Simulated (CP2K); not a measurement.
Crystal: TaN.

```
Ta N
1.0
     3.39912    0.00000    0.00000
     0.00000    3.39912    0.00000
     0.00000    0.00000    4.97696
Ta N
2 2
Direct
  0.00000 0.00000 0.00000
  0.50000 0.50000 0.00000
  0.50000 0.00000 0.26700
  0.00000 0.50000 0.73300
```

The cell was built by a generator and needn't be a form met in nature.

Base run:

| Quantity | Value |
| --- | --- |
| Program | CP2K 2026.2 |
| Functional | BLYP |
| Dispersion | D4 |
| Potentials or basis | GTH_POTENTIALS Ta GTH-PBE-q13, N GTH-BLYP-q5; TZVP-MOLOPT-PBE-GTH basis |
| Density cutoff | 6123 eV |
| k mesh | 8 × 8 × 6 |
| Occupations | fermi-dirac, width 0.05 eV |
| Spin | no spin polarisation |

Its results: band gap on the k mesh none (metal or under the smearing width); pressure 34.7 GPa; largest force 2.582 eV/Å.

Problem. The run is repeated on the same cell with these changes: dispersion from D4 to D3(BJ)+ATM. What comes out?

Solution. Band gap on the k mesh none (metal or under the smearing width); pressure 30.6 GPa; largest force 2.501 eV/Å.

Caveats: the potentials were made for another functional, which shifts forces and pressure; the pressure on the cell as given is tens of GPa; the basis of atomic orbitals isn't converged, which shifts pressures, moduli and gaps; pairwise dispersion overbinds metals, which lowers pressure and volume.

Timing: of two timed runs behind this (inputs of 4 atoms), the shorter needed 46 s of wall time and the longer 66 s, on one thread of AMD EPYC 9R45 (Zen 5). Among them: BLYP+D4 single point, 46 s. Launch command: `OMP_NUM_THREADS=1 cp2k.psmp -i tan_scf.inp -o tan_scf.out`. The hosts were shared, so the times are rough.
